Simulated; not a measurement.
**Energy ranking of Hf5O3 structures**

Level of theory: DFT PBE, scalar-relativistic, plane waves, PAW. All cells share a 420 eV cutoff and Γ-centred k meshes spaced at most about 0.3 Å⁻¹ (about 0.25 or finer for metals, 2π included). No spin polarisation.

The zero of energy is the elements' standard structures at the same level (O₂ as a molecule); no fitted shifts are applied.

Temperature and zero-point effects are left out. Larger cells and other orderings weren't all tried, so the list isn't exhaustive. Spin–orbit coupling, which can matter for Hf, is left out.

Invented guesses were relaxed alike, and ends that match in structure were merged. ΔE counts from the first row. Coordination counts O atoms around Hf (those within 1.25 times the shortest such distance or 1.15 times the sum of covalent radii; a slash parts the counts of unlike sites). The ends were matched against large subsets of the Crystallography Open Database and the Materials Project, so a missing match doesn't prove that a structure is unreported.

```csv
#,reached from,type and space group,atoms,Å³/atom,coordination,ΔE (meV/atom),gap on mesh (eV),in databases
1,a cell proposed by chemical analogy,C2/m (No. 12),8,14.7,Hf 3/4,0,0.00,no match
2,a cell proposed by chemical analogy,R-3m (No. 166),8,14.7,Hf 3/6,12,0.00,no match
3,a cell proposed by chemical analogy,R-3m (No. 166),8,14.8,Hf 3/6,83,0.00,no match
```

The lowest: Space group C2/m (No. 12), monoclinic, a = 9.832 Å, b = 4.520 Å, c = 7.079 Å, β = 131.4°. Hf on a site of symmetry m has 1 O at 2.27 Å, 2 O at 2.41–2.53 Å and 11 Hf at 3.04–3.30 Å; Hf on a second site of symmetry m has 4 O at 2.28–2.31 Å and 9 Hf at 3.03–3.21 Å; Hf on a site of symmetry 2/m is surrounded by 4 O at 2.21–2.26 Å and 12 Hf at 3.21–3.30 Å; around O on a site of symmetry m lie 5 Hf at 2.21–2.31 Å and 1 Hf at 2.53 Å; O on a site of symmetry 2/m is surrounded by 6 Hf at 2.26–2.41 Å. Its energy over the elements is −1.74 eV/atom. It lies below the elements, which doesn't yet make it stable against other compounds or structures. An observed structure of this formula, if there is one, may be missing.

```xyz
8
Lattice="4.9159 -2.2601 0.0000 4.9159 2.2601 0.0000 -4.6813 0.0000 5.3096" Properties=species:S:1:pos:R:3 pbc="T T T"
Hf    5.9352    0.0000    2.1847
Hf    2.9765    0.0000    1.1947
Hf   -0.7847    0.0000    3.1249
Hf    2.1739    0.0000    4.1149
Hf    0.0000    0.0000    0.0000
O    -2.6648    0.0000    4.3983
O     4.9159    0.0000    0.0000
O     7.8153    0.0000    0.9112
```

The second: Space group R-3m (No. 166), trigonal, a = 3.239 Å, c = 38.846 Å. Hf on a site of symmetry 3m is surrounded by 3 O at 2.32 Å and 12 Hf at 3.07–3.26 Å; Hf on a site of symmetry -3m is surrounded by 6 O at 2.28 Å; around Hf on a second site of symmetry 3m lie 3 O at 2.32 Å and 9 Hf at 3.07–3.24 Å; O on a site of symmetry 3m has 6 Hf at 2.28–2.32 Å; 1 more site not described. Counting O atoms around Hf, the first has Hf 3/4 and the second has Hf 3/6. Cells relaxed within their symmetry can be saddle points. Some candidate types were left out of the draw beforehand, so a known form may be missing.
